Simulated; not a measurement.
ZrB2 (AlB2-type structure)

Level of theory: DFT, PBE with spin–orbit coupling, two-component spinors; plane waves to 420 eV with PAW datasets, Γ-centred 12×12×10 mesh, 0.05 eV Gaussian smearing; PAW files: the program's generated set soft_2.

```xyz
3
Lattice="3.1712 0.0000 0.0000 -1.5856 2.7464 0.0000 0.0000 0.0000 3.5419" Properties=species:S:1:pos:R:3 pbc="T T T"
Zr    0.0000    0.0000    0.0000
B     0.0000    1.8309    1.7710
B     1.5856    0.9155    1.7710
```

The start was a prototype's sites filled with these elements; the Crystallography Open Database holds the compound in this structure.

The run above is the reference. The same cell was run again with other input settings; several of them aren't fit for production, so the rows show the settings' effect and aren't properties of the material.

```tsv
keys changed	outcome	ΔE (meV/atom)	P (GPa)	gap on the mesh (eV)	cell moment (μB)	largest force component (eV/Å)	SCF iterations	rough core-seconds	new warnings
none (reference)	converged	0.0	0.0	metal	0.00 (no moment typed)	0.000	–	–	–
scf.convergence.dr2_threshold: 1e-11	converged	0.0	0.0	metal	0.00 (no moment typed)	0.000	9	15	–
scf.algorithm: "density_mixing"; scf.initial_density.chi_scale: 0.0	converged	0.0	0.0	metal	0.00 (no moment typed)	0.000	7	15	–
```

These changes also left energy (to 0.1 meV/atom), pressure, gap, moment and forces as in the reference: scf.occupations.method: "gaussian" → "cold"; scf.occupations.width: 0.05 → 0.005 | basis.xc_grid: 1 | scf.eigensolver.kind: "davidson" | basis.ecutrho_ratio: 4 → 12.

ΔE is the energy with the smearing extrapolated to zero. It is left out where the change alters the Hamiltonian or the spin treatment. The varied runs start from atomic densities (corrected by the program's trained start where that serves), with the default search for lower states unless a row changes it.

Question: What happens with these changes: basis.xc_grid: 4; basis.ecutwfc: 420 → "400 eV"?

Answer: outcome converged, ΔE (meV/atom) 1.3, P (GPa) 0.0, gap on the mesh (eV) metal, cell moment (μB) 0.00 (no moment typed), largest force component (eV/Å) 0.000, SCF iterations 7, rough core-seconds 15, new warnings cutoff below recommended.

Question: What happens with these changes: scf.occupations.method: "gaussian" → "fermi_dirac"; scf.occupations.width: 0.05 → 0.005; hamiltonian.hubbard: {"sites": [{"species": "Zr", "l": "d", "u_eff": 1.0}], "double_counting": "amf"}; scf.mixing.preconditioner: "kerker_dos"?

Answer: outcome converged, P (GPa) 0.0, gap on the mesh (eV) metal, cell moment (μB) 0.00 (no moment typed), largest force component (eV/Å) 0.000, SCF iterations 7, rough core-seconds 40, new warnings filled band counts differ across k points.

Changing scf.eigensolver.kind only steers the path to self-consistency, so the energy stays within 0.5 meV/atom.

1 further run (cut off, refused for memory, with changed atoms or starts, or in doubt) is left out.

Hardware used for the timed runs behind this: 4 threads of Arm Neoverse V1. The hosts were shared with other jobs. The program was a development build.
